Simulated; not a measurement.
Suppose Ge4S takes space group R-3m (No. 166), with Ge on 6c and 6c; S on 3a. The guess for Ge4S was proposed by analogy with related compounds.

These are results of DFT PBE, scalar-relativistic, plane waves, PAW, not measurements. Cutoff 420 eV, Γ-centred mesh, Gaussian smearing, no spin polarisation.

The zero of energy is the elements' standard structures at the same level; no fitted shifts are applied.

**Question.** Predict the relaxed structure.

**Answer.**

Space group R-3m:H (No. 166). a = 4.154 Å, b = 4.154 Å, c = 25.692 Å, α = 90.00°, β = 90.00°, γ = 120.00°
```json
{"atom": "Ge", "site": "6c", "symmetry": "3m", "x": "0.0000", "y": "0.0000", "z": "0.9130"}
{"atom": "Ge", "site": "6c", "symmetry": "3m", "x": "0.6667", "y": "0.3333", "z": "0.7847"}
{"atom": "S", "site": "3a", "symmetry": "-3m", "x": "0.0000", "y": "0.0000", "z": "0.0000"}
```

Ge on its first site is surrounded by 1 S at 2.23 Å and 3 Ge at 2.53 Å; around Ge on its second site lie 4 Ge at 2.50–2.53 Å; around S lie 2 Ge at 2.23 Å. Another local minimum with the same sites may exist.

**Question.** And its energy and gap?

**Answer.** The formation energy is +0.10 eV/atom and the gap on the 12×12×12 mesh of the 5-atom cell is 0 eV (a metal). A positive value: parting into the elements would lower its energy.

The last run used Gaussian smearing of 0.10 eV. The reference form of S is held partly by dispersion forces, which this level lacks. Symmetry constrained the relaxation, so the result can be a saddle point. Another cell of the same search, in Pmma, lies 133 meV/atom lower, so this cell isn't the stable form at this level.

Cost: 3 of the runs behind this (PBE cell relaxation; inputs of 5 to 10 atoms) needed 13 s to 3.5 min of wall time each, on one thread of Intel Xeon 6975P-C (Granite Rapids). Launch command: `dft run input.yaml --threads 1 --pin off --max-ram 2560MiB --backend cpu --events-out ev --progress --plain --runs-dir out`. The hosts were shared, and the program was a development build.
